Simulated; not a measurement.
**YCl: reading a single point**

```xyz
4
Lattice="3.7772 0.0048 -0.0058 -1.8844 3.2651 0.0069 -0.0169 -2.1670 9.2253" Properties=species:S:1:pos:R:3 pbc="T T T"
Cl   -0.0272    2.1433    1.4888
Cl    1.8620   -1.0359    7.4904
Y    -0.1002    0.0226    6.0443
Y     1.6894    1.0689    3.1976
```

The numbers come from plane-wave PAW DFT: PBE, no spin polarisation, 420 eV, 6×6×2 (shifted by 0.5, 0.5, 0 steps) k points, fermi-dirac occupations (width 0.1 eV). Nothing was relaxed.

Which atom feels the largest force, and which way?

The largest is on Y3: 1.52 eV/Å, components (0.22, 0.09, -1.50). It makes 133° with the line to a nearest neighbour, Cl2 at 2.56 Å.

Which element gives electrons and which takes them?

Bader charges in e: Y +0.73 to +0.88, Cl -0.81. In the mean Y gives up most and Cl takes most.

Describe some of the short contacts.

Cl–Y at 2.56 Å: least valence density 0.37 e/Å³ and ELF 0.17 there. These are pseudo-fields; inside the PAW spheres they differ from the all-electron ones.

What is the formation energy?

-1.44 eV an atom against the elements' usual phases (free molecules for gases, crystals otherwise, with no correction for O₂ or N₂), so it is bound against them; other compounds may still compete. Relaxing would lower it.

Is there a gap?

It is a metal, with about 6.4 states/eV a cell as the mean within 0.25 eV of the Fermi level, mostly Y d (83 %).

Is the cell too large or too small?

The pressure is 3.3 GPa (compression positive), so with the atoms held at these fractions the cell would first expand; the forces are large, so a full relaxation may end otherwise. The principal stresses 2.3, 3.5, 4.0 GPa differ, so its shape would change too.

Origin: a strained cell with displaced atoms, so it need not be a known compound. Caveats: many states at the Fermi level without spin polarisation, so a magnetic state may lie lower; the k mesh is coarse if the cell is a metal; atoms or cell far from equilibrium.

Run time: the run behind this (4 atoms in its input) took 45 s (wall time) on 2 threads (processor not recorded). The program was a development build.
